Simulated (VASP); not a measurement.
# GaAs (R3m) in VASP: single point with TB-mBJ

Aim: the single point of GaAs with TB-mBJ.

Everything below comes from runs of VASP 6.6.1. Logs are shortened: lines on timing, memory, paths and dates and some standing lists are left out, and cuts for length are marked.

## Step 1: Starting point

Symmetry: R3m, No. 160, trigonal system. The conventional cell has a = 4.059 Å, b = 4.059 Å, c = 10.172 Å, α = 90.00°, β = 90.00°, γ = 120.00°. Ga (site symmetry 3m) has 4 As at 2.50 to 2.52 Å as nearest neighbours. As (site symmetry 3m) has 4 Ga at 2.50 to 2.52 Å as nearest neighbours.

The cell was built by a generator and isn't the measured one.

## Step 2: Single point, TB-mBJ, non-collinear spin, zero start, spin-orbit coupling

File POSCAR:

```
GaAs
1.0
    0.0439677779      2.9144355555      2.9144355555
    2.9144355555      0.0439677779      2.9144355555
    2.9144355555      2.9144355555      0.0439677779
Ga As
1 1
Direct
    0.0008924000      0.0008924000      0.0008924000
    0.2491080000      0.2491080000      0.2491080000
```

File INCAR.step1:

```
ALGO     = Normal         # electronic algorithm
EDIFF    = 1E-5           # SCF threshold, eV
ENCUT    = 520            # plane-wave cutoff, eV
GGA      = PE             # functional
GGA_COMPAT= False        
ISIF     = 2              # what is computed and relaxed
ISMEAR   = 0              # smearing method
LASPH    = True           # aspherical terms in the spheres
LCHARG   = False          # write CHGCAR
LNONCOLLINEAR= True           # non-collinear magnetism
LORBIT   = 11             # projections on sites
LREAL    = False          # projectors in reciprocal space
LSORBIT  = True           # spin-orbit coupling
LWAVE    = True           # write WAVECAR
MAGMOM   = 0 0 0 0 0 0    # initial moments
NELM     = 60             # most SCF steps
PREC     = Accurate       # precision mode
SIGMA    = 0.02           # smearing width, eV
```

File INCAR.step2:

```
ALGO     = Normal         # electronic algorithm
EDIFF    = 1E-6           # SCF threshold, eV
ENCUT    = 520            # plane-wave cutoff, eV
GGA_COMPAT= False        
ISIF     = 2              # what is computed and relaxed
ISMEAR   = 0              # smearing method
ISTART   = 1            
LASPH    = True           # aspherical terms in the spheres
LCHARG   = False          # write CHGCAR
LNONCOLLINEAR= True           # non-collinear magnetism
LORBIT   = 11             # projections on sites
LREAL    = False          # projectors in reciprocal space
LSORBIT  = True           # spin-orbit coupling
LWAVE    = False          # write WAVECAR
MAGMOM   = 0 0 0 0 0 0    # initial moments
METAGGA  = MBJ            # meta-GGA
NELM     = 60             # most SCF steps
PREC     = Accurate       # precision mode
SIGMA    = 0.02           # smearing width, eV
```

File KPOINTS:

```
k-points
0
Gamma
  8 8 8
```

Potentials or basis: VASP PAW PBE potentials, release 64 (Ga_d, As).

Launch:

```console
> cat potpaw_PBE.64/Ga_d/POTCAR potpaw_PBE.64/As/POTCAR > POTCAR
> cp INCAR.step1 INCAR
> mpirun -np 1 vasp_ncl > vasp.out
> cp INCAR.step2 INCAR
> mpirun -np 1 vasp_ncl > vasp.out
```

OUTCAR:

```text
EDIFF = 1E-6
   ENCUT = 520
   ISIF = 2
   ISMEAR = 0
   ISTART = 1
   LASPH = True
   LNONCOLLINEAR = True
   LORBIT = 11
   LREAL = False
   LSORBIT = True
   METAGGA = MBJ
   NELM = 60
   PREC = Accurate

 ion  position               nearest neighbor table
   1  0.001  0.001  0.001-   2 2.50   2 2.50   2 2.50   2 2.52
   2  0.249  0.249  0.249-   1 2.50   1 2.50   1 2.50   1 2.52

  LATTYP: Found a trigonal (rhomboedric) cell.
 ALAT       =     4.1218687970
 COS(alpha) =     0.5150275984

  Lattice vectors:

 A1 = (   0.0439677779,   2.9144355555,   2.9144355555)
 A2 = (   2.9144355555,   0.0439677779,   2.9144355555)
 A3 = (   2.9144355555,   2.9144355555,   0.0439677779)

Analysis of symmetry for initial positions (statically):
=====================================================================
 Subroutine PRICEL returns:
 Original cell was already a primitive cell.

 Routine SETGRP: Setting up the symmetry group for a
 trigonal (rhombohedral) supercell.

 Subroutine GETGRP returns: Found  6 space group operations
 (whereof  6 operations were pure point group operations)
 out of a pool of 12 trial point group operations.

The static configuration has the point symmetry C_3v.

Analysis of symmetry for dynamics (positions and initial velocities):
=====================================================================
 Subroutine PRICEL returns:
 Original cell was already a primitive cell.

 Routine SETGRP: Setting up the symmetry group for a
 trigonal (rhombohedral) supercell.

 Subroutine GETGRP returns: Found  6 space group operations
 (whereof  6 operations were pure point group operations)
 out of a pool of 12 trial point group operations.

The dynamic configuration has the point symmetry C_3v.

Analysis of structural, dynamic, and magnetic symmetry:
=====================================================================
 Subroutine PRICEL returns:
 Original cell was already a primitive cell.

 Routine SETGRP: Setting up the symmetry group for a
 trigonal (rhombohedral) supercell.

 Subroutine GETGRP returns: Found  6 space group operations
 (whereof  6 operations were pure point group operations)
 out of a pool of 12 trial point group operations.

The overall configuration has the point symmetry C_3v.

 Subroutine INISYM returns: Found  6 space group operations
 (whereof  6 operations are pure point group operations),
 and found     1 'primitive' translations

----------------------------------------------------------------------------------------

                                     Primitive cell

  volume of cell :      48.3898

  direct lattice vectors                    reciprocal lattice vectors
     0.043967778  2.914435555  2.914435555    -0.175491716  0.172883559  0.172883559
     2.914435555  0.043967778  2.914435555     0.172883559 -0.175491716  0.172883559
     2.914435555  2.914435555  0.043967778     0.172883559  0.172883559 -0.175491716

  length of vectors
     4.121868797  4.121868797  4.121868797     0.300956462  0.300956462  0.300956462

  position of ions in fractional coordinates (direct lattice)
     0.000892400  0.000892400  0.000892400
     0.249108000  0.249108000  0.249108000

  ion indices of the primitive-cell ions
   primitive index   ion index
                 1           1
                 2           2

----------------------------------------------------------------------------------------

 KPOINTS: k-points

Automatic generation of k-mesh.
 Grid dimensions read from file:
 generate k-points for:    8    8    8

 Generating k-lattice:

  Cartesian coordinates                     Fractional coordinates (reciprocal lattice)
    -0.021936464  0.021610445  0.021610445     0.125000000 -0.000000000 -0.000000000
     0.021610445 -0.021936464  0.021610445    -0.000000000  0.125000000 -0.000000000
     0.021610445  0.021610445 -0.021936464    -0.000000000 -0.000000000  0.125000000

  Length of vectors
     0.037619558  0.037619558  0.037619558

  Shift w.r.t. Gamma in fractional coordinates (k-lattice)
     0.000000000  0.000000000  0.000000000

 Subroutine IBZKPT returns following result:
 ===========================================
[... 47 lines left out ...]
   NELM   =     60;   NELMIN=  2; NELMDL=  0     # of ELM steps
   EDIFF  = 0.1E-05   stopping-criterion for ELM
   LREAL  =      F    real-space projection
   EDIFFG = 0.1E-04   stopping-criterion for IOM
   NSW    =      0    number of steps for IOM
   IBRION =     -1    ionic relax: 0-MD 1-quasi-New 2-CG
   NFREE  =      0    steps in history (QN), initial steepest desc. (CG)
   ISIF   =      2    stress and relaxation
   ISYM   =      2    0-nonsym 1-usesym 2-fastsym
   POTIM  = 0.5000    time-step for ionic-motion
   TEBEG  =    0.0;   TEEND  =   0.0 temperature during run
   PSTRESS=    0.0 pullay stress
   NELECT =      18.0000    total number of electrons
   NUPDOWN=      -1.0000    fix difference up-down
   EMIN   =  10.00;   EMAX   =-10.00  energy-range for DOS
   EFERMI =   0.00;   METHOD = LEGACY
   ISMEAR =     0;   SIGMA  =   0.02  broadening in eV -4-tet -1-fermi 0-gaus
   EFERMI_NEDOS =   21; number of points for ismear=-14 and -15
   IALGO  =     38    algorithm
   IMIX   =      4    mixing-type and parameters
     AMIX     =   0.40;   BMIX     =  1.00
     AMIX_MAG =   1.60;   BMIX_MAG =  1.00
  volume/ion in A,a.u.               =      24.19       163.28
  Fermi-wavevector in a.u.,A,eV,Ry     =   1.177374  2.224915 18.860533  1.386210
  Thomas-Fermi vector in A             =   2.313722
   LORBIT       =     11    0 simple, 1 ext, 2 COOP (PROOUT), +10 PAW based schemes
   METAGGA = MBJ    functional components
   LHFCALC =     F    Hartree Fock is set to
   AEXX    =    0.0000 exact exchange contribution
   IVDW    =     0    specifies the selected vdW correction
   LEPSILON=     F    determine dielectric tensor
   LRPA    =     F    only Hartree local field effects (RPA)
 Gauss-broadening in eV      SIGMA  =   0.02
  energy-cutoff  :      520.00
  volume of cell :       48.39
 maximum number of plane-waves:      2638
   NGX = 15   NGY = 15   NGZ = 15

 number of electron      17.9999994 magnetization      -0.0000000      0.0000000     -0.0000000

 number of electron      17.9999994 magnetization       0.0000000     -0.0000000      0.0000000

 Free energy of the ion-electron system (eV)
  ---------------------------------------------------
  ext. energy  EPLUGINS =         0.00000000
  ---------------------------------------------------
  free energy    TOTEN  =       220.56609284 eV

  energy without entropy =      220.56609284  energy(sigma->0) =      220.56609284

 E-fermi :   3.5951     XC(G=0):  -9.0420

 val. band max:        3.4495211946   @ k =   0.0000   0.0000   0.0000
 cond. band min:       4.3490113071   @ k =   0.0000   0.0000   0.0000
 fundamental gap:      0.8994901125
 Fermi energy:         3.5950890682

 k-point     1 :       0.0000    0.0000    0.0000
  band No.  band energies     occupation
      1     -11.8510      1.00000
      2     -11.8510      1.00000
      3     -11.8498      1.00000
      4     -11.8498      1.00000
      5     -11.4262      1.00000
      6     -11.4262      1.00000
[... 685 lines left out ...]
     25      10.6651      0.00000
     26      10.6710      0.00000

 [... further k-points ...]
[... 5 lines left out ...]
  --------------------------------------------------------------------------------------
  -------------------------------------------------------------------------------------
  Total      -86.7926660    -86.7926660    -86.7926660     -0.2215469     -0.2215469     -0.2215469
  in kB    -2873.6916897  -2873.6916897  -2873.6916897     -7.3353831     -7.3353831     -7.3353831
  external PRESSURE =   -2873.6916897 kB  Pullay stress =       0.0000000 kB

 VOLUME and BASIS-vectors are now :
 -----------------------------------------------------------------------------
  energy-cutoff  :      520.00
  volume of cell :       48.39
      direct lattice vectors                 reciprocal lattice vectors
     0.043967778  2.914435555  2.914435555    -0.175491716  0.172883559  0.172883559
     2.914435555  0.043967778  2.914435555     0.172883559 -0.175491716  0.172883559
     2.914435555  2.914435555  0.043967778     0.172883559  0.172883559 -0.175491716

 POSITION                                       TOTAL-FORCE (eV/Angst)
 -----------------------------------------------------------------------------------
      0.00524      0.00524      0.00524        -0.167856     -0.167856     -0.167856
      1.46297      1.46297      1.46297         0.167856      0.167856      0.167856
 -----------------------------------------------------------------------------------
    total drift:                               -0.190696     -0.190696     -0.190696

  FREE ENERGIE OF THE ION-ELECTRON SYSTEM (eV)
  ---------------------------------------------------
  free  energy   TOTEN  =       220.5660928405 eV

  energy  without entropy=      220.5660928405  energy(sigma->0) =      220.56609284

 Spin-Orbit-Coupling matrix elements

 Ion:    1  E_soc:     -0.0107278
 l=   1
     0.0000000    -0.0010104    -0.0010104
    -0.0010104     0.0000000    -0.0010104
    -0.0010104    -0.0010104     0.0000000
 l=   2
     0.0000000    -0.0001555     0.0000000    -0.0001555    -0.0006221
    -0.0001555     0.0000000    -0.0004666    -0.0001555    -0.0001555
     0.0000000    -0.0004666     0.0000000    -0.0004666     0.0000000
    -0.0001555    -0.0001555    -0.0004666     0.0000000    -0.0001555
    -0.0006221    -0.0001555     0.0000000    -0.0001555     0.0000000
 l=   3
     0.0000000     0.0000000     0.0000000     0.0000000     0.0000000     0.0000000     0.0000000
     0.0000000     0.0000000     0.0000000     0.0000000     0.0000000     0.0000000     0.0000000
     0.0000000     0.0000000     0.0000000     0.0000000     0.0000000     0.0000000     0.0000000
     0.0000000     0.0000000     0.0000000     0.0000000     0.0000000     0.0000000     0.0000000
     0.0000000     0.0000000     0.0000000     0.0000000     0.0000000     0.0000000     0.0000000
     0.0000000     0.0000000     0.0000000     0.0000000     0.0000000     0.0000000     0.0000000
     0.0000000     0.0000000     0.0000000     0.0000000     0.0000000     0.0000000     0.0000000

 Ion:    2  E_soc:     -0.0221815
 l=   1
     0.0000000    -0.0036894    -0.0036894
    -0.0036894     0.0000000    -0.0036894
    -0.0036894    -0.0036894     0.0000000
 l=   2
     0.0000000    -0.0000042     0.0000000    -0.0000042    -0.0000033
    -0.0000042     0.0000000    -0.0000025    -0.0000042    -0.0000008
     0.0000000    -0.0000025     0.0000000    -0.0000025     0.0000000
    -0.0000042    -0.0000042    -0.0000025     0.0000000    -0.0000008
    -0.0000033    -0.0000008     0.0000000    -0.0000008     0.0000000
 l=   3
     0.0000000     0.0000000     0.0000000     0.0000000     0.0000000     0.0000000     0.0000000
     0.0000000     0.0000000     0.0000000     0.0000000     0.0000000     0.0000000     0.0000000
     0.0000000     0.0000000     0.0000000     0.0000000     0.0000000     0.0000000     0.0000000
     0.0000000     0.0000000     0.0000000     0.0000000     0.0000000     0.0000000     0.0000000
     0.0000000     0.0000000     0.0000000     0.0000000     0.0000000     0.0000000     0.0000000
     0.0000000     0.0000000     0.0000000     0.0000000     0.0000000     0.0000000     0.0000000
     0.0000000     0.0000000     0.0000000     0.0000000     0.0000000     0.0000000     0.0000000

 total charge

# of ion       s       p       d       tot
------------------------------------------
    1        0.756   0.614   9.988  11.359
    2        1.232   1.637   0.030   2.900
--------------------------------------------------
tot          1.989   2.251  10.019  14.259

 magnetization (x)

# of ion       s       p       d       tot
------------------------------------------
    1        0.000  -0.000  -0.000  -0.000
    2       -0.000  -0.000   0.000  -0.000
--------------------------------------------------
tot          0.000  -0.000   0.000  -0.000

 magnetization (y)

# of ion       s       p       d       tot
------------------------------------------
    1       -0.000  -0.000   0.000  -0.000
    2       -0.000   0.000   0.000   0.000
--------------------------------------------------
tot         -0.000   0.000   0.000  -0.000

 magnetization (z)

# of ion       s       p       d       tot
------------------------------------------
    1        0.000   0.000   0.000   0.000
    2        0.000   0.000   0.000   0.000
--------------------------------------------------
tot          0.000   0.000   0.000   0.000
```

It took 18 min on 1 thread of Intel Xeon Platinum 8259CL at 2.50GHz (Skylake/Cascade Lake), shared host; peak memory 0.5 GiB.

What came out:

| Property | Result |
| --- | --- |
| Net moment | 0.00 μB per cell |
| Valence electrons inside the program's atomic spheres | Ga 11.36; As 2.90 |

Moments on the atoms (μB; x, y, z):
```
Ga  0.00 0.00 0.00
As  0.00 0.00 0.00
```

Caveat: the PAW data sets were made with another functional, which shifts forces and pressure a little.
